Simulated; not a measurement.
Al2GaSb3 as one 6-atom ordering (I-4m2) on the zincblende lattice at its r2SCAN geometry, run in a plane-wave code at 2 levels of theory. These are computed values for a non-magnetic cell that may be hypothetical; none is a measurement.

The PBE+SOC input:
```yaml
crystal:
  lattice:
    - [-2.1798791592, 2.1798791592, 9.2394961553]
    - [2.1798791592, -2.1798791592, 9.2394961553]
    - [2.1798791592, 2.1798791592, -9.2394961553]
  atoms:
    - { symbol: Al, position: [0.8337717175, 0.8337717175, 0.0] }
    - { symbol: Sb, position: [0.25, 0.75, 0.5] }
    - { symbol: Al, position: [0.1662282825, 0.1662282825, 0.0] }
    - { symbol: Sb, position: [0.5827553031, 0.0827553031, 0.5] }
    - { symbol: Ga, position: [0.5, 0.5, 0.0] }
    - { symbol: Sb, position: [0.9172446969, 0.4172446969, 0.5] }
kpoints:
  mp_grid: { grid: [8, 8, 8] }
  band_path:
    path:
      - [0.0, 0.0, 0.0]
      - [0.0, 0.0, 0.5]
      - [0.25, 0.25, 0.25]
      - [0.0, 0.5, 0.0]
      - [0.5, 0.5, -0.5]
      - [0.2639158029, 0.7360841971, -0.2639158029]
      - [-0.2639158029, 0.2639158029, 0.2639158029]
      - [-0.0278316058, 0.0278316058, 0.5]
      - [0.5, 0.5, -0.0278316058]
    npoints: 1
hamiltonian:
  xc: pbe
scf:
  occupations: { method: fermi_dirac, width: 0.02 }
  n_extra_bands: 10
magnetization:
  noncollinear: true
  spin_orbit: true
output:
  forces: true
  stress: true
  eigenvalues: true
```

Main results, then, where recorded, the levels near the gap in eV from the Fermi energy (columns number the bands from 0), one row a point of the path (Γ, X, P, N, M, S, S₀, R, G):
```
Crystal: 6 atoms, lattice volume = 175.620 Å³
Symmetry: 8 space group operations + 8 with time reversal
Magnetic group: BNS 119.316 (UNI 976)
```
```
Basis set: ecut = 420 eV, 3423 PW (Γ), FFT grids on a1+a3, a2+a3, a3
k-points: 59 of 512 (time reversal used)
SCF converged after 8 iterations
Free energy (F): -24319.792950 eV
Fermi energy:    7.018837 eV
--- Forces (eV/Å), atoms counted from 1 ---
  atom   1  Al      0.00000      0.00000    -0.00969
  atom   2  Sb      0.00000      0.00000      0.00000
  atom   3  Al      0.00000      0.00000      0.00969
  atom   4  Sb      0.00000      0.00000      0.06277
  atom   5  Ga      0.00000      0.00000      0.00000
  atom   6  Sb      0.00000      0.00000    -0.06277
--- Stress (GPa, compression-positive) ---
        1.430605       0.000000       0.000000
        0.000000       1.430605       0.000000
        0.000000       0.000000       1.428530
  P = ⅓ Tr σ = 1.4299 GPa (14.299 kbar)
```
```tsv
band_56	band_57	band_58	band_59	band_60	band_61	band_62	band_63	band_64	band_65	band_66	band_67	band_68	band_69
-2.213	-2.213	-0.951	-0.951	-0.272	-0.272	-0.269	-0.269	0.256	0.256	0.860	0.860	0.917	0.917
-3.157	-3.157	-3.119	-3.119	-2.901	-2.901	-2.624	-2.624	0.763	0.763	0.776	0.776	2.163	2.163
-3.191	-3.152	-3.019	-2.998	-2.834	-2.833	-2.822	-2.809	1.011	1.125	1.150	1.174	1.258	1.263
-1.657	-1.657	-1.526	-1.526	-1.488	-1.488	-1.269	-1.269	0.454	0.454	1.644	1.644	1.822	1.822
-1.599	-1.599	-1.458	-1.458	-1.270	-1.270	-1.127	-1.127	0.727	0.727	0.772	0.772	1.429	1.429
-1.915	-1.839	-1.648	-1.628	-1.406	-1.386	-1.369	-1.333	0.636	0.719	1.141	1.203	1.820	1.849
-1.915	-1.839	-1.648	-1.628	-1.406	-1.386	-1.369	-1.333	0.636	0.719	1.141	1.203	1.820	1.849
-3.154	-3.149	-3.065	-3.047	-2.952	-2.897	-2.652	-2.649	0.794	0.825	0.829	0.841	2.152	2.187
-3.154	-3.149	-3.065	-3.047	-2.952	-2.897	-2.652	-2.649	0.794	0.825	0.829	0.841	2.152	2.187
```

With PBE+SOC the gap is 0.53 eV and direct, at Γ.

**Question.** In the first input these blocks are replaced (the band path and keys that only write files left aside):
```yaml
kpoints:
  mp_grid: { grid: [6, 6, 6] }
hamiltonian:
  xc: hse06
scf:
  occupations: { method: fixed }
  n_extra_bands: 5
```
(magnetization left out)
What comes out?

**Answer.**
```
Basis set: ecut = 420 eV, 3423 PW (Γ), FFT grids on a1−a2, a2, a1+a3
k-points: 30 of 216 (time reversal used)
Exchange kernel: α = 0.2500, screened, ω = 0.2079 Å⁻¹, Wigner–Seitz truncation, v(0) = 1046.9060 eV·Å³, q-mesh 6×6×6
hybrid outer 1: dexx = +2.048e-2 eV, tail = 9.78e-5 eV
hybrid outer 2: dexx = +1.925e-6 eV, tail = 3.31e-8 eV, Δε = 2.87e-3 eV, ΔF = 6.24e-3 eV/Å
hybrid SCF converged: 2 outer / 13 inner (+5 warm-up)
Free energy (F): -24326.965188 eV
Fermi energy:    6.183702 eV
--- Forces (eV/Å), atoms counted from 1 ---
  atom   1  Al      0.00000      0.00000    -0.01174
  atom   2  Sb      0.00000      0.00000      0.00000
  atom   3  Al      0.00000      0.00000      0.01174
  atom   4  Sb      0.00000      0.00000      0.03191
  atom   5  Ga      0.00000      0.00000      0.00000
  atom   6  Sb      0.00000      0.00000    -0.03191
--- Stress (GPa, compression-positive) ---
       -0.067975       0.000000       0.000000
        0.000000      -0.067975       0.000000
        0.000000       0.000000      -0.144128
  P = ⅓ Tr σ = -0.0934 GPa (-0.934 kbar)
```
```tsv
band_28	band_29	band_30	band_31	band_32	band_33	band_34
-2.033	-0.003	-0.003	0.000	1.396	1.928	1.981
-2.920	-2.917	-2.485	-2.482	1.781	1.782	3.283
-2.752	-2.706	-2.653	-2.637	2.125	2.188	2.291
-1.135	-1.115	-1.049	-1.038	1.554	2.801	2.964
-1.019	-1.019	-0.863	-0.863	1.748	1.780	2.532
-1.422	-1.254	-1.050	-0.988	1.775	2.281	2.972
-1.422	-1.254	-1.050	-0.988	1.775	2.281	2.972
-2.872	-2.870	-2.516	-2.503	1.835	1.841	3.289
-2.872	-2.870	-2.516	-2.503	1.835	1.841	3.289
```
With HSE06 the gap is 1.40 eV and direct, at Γ. The mean stress, -0.1 GPa, is small, and the program warns that its thresholds are loose for a hybrid's stress.

The hybrids run on coarser meshes, which limits their stresses and small splittings of levels.

Totals of different functionals, or with and without spin-orbit coupling, can't be compared.

Only the levels marked +SOC include spin-orbit coupling.

Run times: 5 timed runs behind this (inputs of 6 atoms) took 16 s to 2.8 min of wall time each (median 51 s), on 2 threads of AMD EPYC 7R13 (Zen 3), plus one NVIDIA H100 GPU for 2 of the runs. Of these: PBE band structure, 24 s on 2 threads; PBE relaxation, 51 s on 2 threads; r2SCAN relaxation, 95 s on 2 threads; HSE06 single point, 2.8 min on one NVIDIA H100 GPU, with 2 threads. Each time covers all that its run computed. The hosts were shared, so the times are rough. The program was a development build.
